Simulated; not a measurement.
An input (plane waves, PAW) for CdI2-type PtSb2 that has something wrong with it:

```yaml
crystal:
  lattice:
    - [4.059987251477, -2.886739177727e-11, 0.0]
    - [-2.029993625713, 3.516052098834, 0.0]
    - [0.0, 0.0, 5.2259058719]
  atoms:
    - { symbol: Pt, position: [0.0, 0.0, 0.0] }
    - { symbol: Sb, position: [0.3333333333333, 0.6666666666667, 0.2584105895] }
    - { symbol: Sb, position: [0.6666666666667, 0.3333333333333, 0.7415894105] }
basis:
  ecutwfc: 420
  ecutrho_ratio: 4
kpoints:
  mp_grid: { grid: [1, 1, 1] }
hamiltonian:
  xc: pbe
scf:
  occupations: { method: gaussian, width: 0.05 }
  max_iter: 75
output:
  forces: true
  stress: true
```

Launched as:
```sh
dft run input.yaml --threads 2 --pin off --max-ram 2662MiB --backend cpu --events-out ev --progress --plain --runs-dir out
```

Question: What is wrong with it?

Answer: One k-point for a small cell. Against the sound input: kpoints.mp_grid.grid: [10, 10, 6] → [1, 1, 1] (the cap on iterations is only a precaution).

What the program printed:

```
SCF iter   1: F=—  HF=-25483.751273 eV  |F-HF|=—  |Δ(HF+E_count)|=         —  Δρ=4.46e-2  dr2=1.40e0
SCF iter   2: F=—  HF=-25483.477948 eV  |F-HF|=—  |Δ(HF+E_count)|=   2.73e-1  Δρ=2.54e-2  dr2=5.42e-1
SCF iter   3: F=—  HF=-25483.331570 eV  |F-HF|=—  |Δ(HF+E_count)|=   1.46e-1  Δρ=4.58e-3  dr2=2.75e-2
SCF iter   4: F=—  HF=-25483.337971 eV  |F-HF|=—  |Δ(HF+E_count)|=   6.40e-3  Δρ=1.54e-3  dr2=2.39e-3
SCF iter   5: F=—  HF=-25483.341015 eV  |F-HF|=—  |Δ(HF+E_count)|=   3.04e-3  Δρ=4.12e-4  dr2=1.56e-4
SCF iter   6: F=—  HF=-25483.341332 eV  |F-HF|=—  |Δ(HF+E_count)|=   3.18e-4  Δρ=1.16e-4  dr2=1.49e-5
SCF iter   7: F=—  HF=-25483.341399 eV  |F-HF|=—  |Δ(HF+E_count)|=   6.71e-5  Δρ=4.05e-5  dr2=1.43e-6
SCF iter   8: F=-25483.341402 eV  HF=-25483.341402 eV  |F-HF|=1.38e-7  |Δ(HF+E_count)|=   2.79e-6  Δρ=9.56e-6  dr2=7.93e-8
```

```
SCF 1 converged in 8 iterations: F = -25483.341402 eV  dr2 = 7.93e-8
SCF converged after 8 iterations
Free energy (F): -25483.341402 eV
E sigma→0 (E₀):  -25483.341402 eV
Fermi energy:    14.794652 eV
--- Forces (eV/Å), atoms counted from 1 ---
  atom   1  Pt     0.00000000     0.00000000     0.00000000
  atom   2  Sb     0.00000000     0.00000000    -1.15671569
  atom   3  Sb     0.00000000     0.00000000     1.15671569
--- Stress (GPa, compression-positive) ---
       21.616813       0.000000       0.000000
        0.000000      21.616813       0.000000
        0.000000       0.000000      23.793249
  P = ⅓ Tr σ = 22.3423 GPa (223.423 kbar)
```

The run converged all the same; its pressure of 22 GPa shows the fault against the sound run's. Its energy lies 3207 meV/atom from the sound one. Run time: 0.4 s on 2 threads of Arm Neoverse V2, on a shared host, peak memory 0.29 GiB. The run before the change (PBE, 420 eV, 10×10×6 mesh) gave:

```tsv
run	P (GPa)	gap on the mesh (eV)	cell moment (μB)	largest force component (eV/Å)
sound	0.0	metal	–	0.000
spoiled	22.3	0.84	–	1.157
```

This is a trial structure; measured cells of the compound in the Crystallography Open Database are in space group Pa-3.
